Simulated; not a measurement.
Computed with DFT PBE, scalar-relativistic, plane waves, PAW. All cells share a 420 eV cutoff and Γ-centred k meshes spaced at most about 0.3 Å⁻¹ (about 0.25 or finer for metals, 2π included). No spin polarisation.

Each guess is relaxed in cell and atoms at zero pressure, on a coarse mesh first where it starts far from rest and then on a converged one. The steps can't lower the symmetry of the start, but it can rise. Energies are static (0 K, no zero-point motion).

Two unrelaxed guesses for GaS5:

A.

Space group P-62m (No. 189). a = 5.958 Å, b = 5.958 Å, c = 5.357 Å, α = 90.00°, β = 90.00°, γ = 120.00°
```
atom  site  symmetry       x       y       z
  Ga    1b      -62m  0.0000  0.0000  0.5000
   S    3f       m2m  0.0000  0.3345  0.0000
   S    2d      -6.. 0.6667  0.3333  0.5000
```

B.

Space group P6/mmm (No. 191). a = 5.843 Å, b = 5.843 Å, c = 4.652 Å, α = 90.00°, β = 90.00°, γ = 120.00°
```csv
atom,site,symmetry,x,y,z
Ga,1a,6/mmm,0.0000,0.0000,0.0000
S,2c,-6m2,0.3333,0.6667,0.0000
S,3g,mmm,0.5000,0.0000,0.5000
```

Question: Where do they end, and which end is lower?

Answer: A ends lower, by 66 meV/atom. A: P-62m at 27.4 Å³/atom → P-62m at 17.7 Å³/atom; B: P6/mmm at 22.9 Å³/atom → P6/mmm at 20.4 Å³/atom. Counting S atoms around Ga (those within 1.25 times the shortest such distance or 1.15 times the sum of covalent radii, 1.27 where that leaves under three; the shortest distance is added where it exceeds 1.18 times the sum of covalent radii), the end of A has Ga 6 and the end of B has Ga 18 from 3.7 Å. End of A. Conventional cell: a = 5.974 Å, c = 3.436 Å. Ga is surrounded by 6 S at 2.63 Å; S on a site of symmetry m2m has 4 S at 2.63 Å and 2 Ga at 2.63 Å; S on a site of symmetry -6 is surrounded by 6 S at 2.63 Å. End of B. Conventional cell: a = 6.531 Å, c = 3.306 Å. Ga is surrounded by 2 Ga at 3.31 Å and 18 S at 3.66–3.77 Å; S on a site of symmetry -6m2 has 6 S at 2.51 Å, 2 S at 3.31 Å, 3 Ga at 3.77 Å and 3 S at 3.77 Å; around S on a site of symmetry mmm lie 4 S at 2.51 Å, 6 S at 3.27–3.31 Å and 4 Ga at 3.66 Å.

Ends held by symmetry can be saddle points. Neither end is the lowest form computed: that has space group I-4 (No. 82) and lies 0.31 eV/atom below the better end. Even the lowest of the cells shown lies +0.51 eV/atom against the elements. In P-62m, P6/mmm an odd number of electrons in the primitive cell allows no gap without spin; a larger cell or a magnetic state could open one. Some types were kept out of the candidates beforehand, so the set may lack a known form.
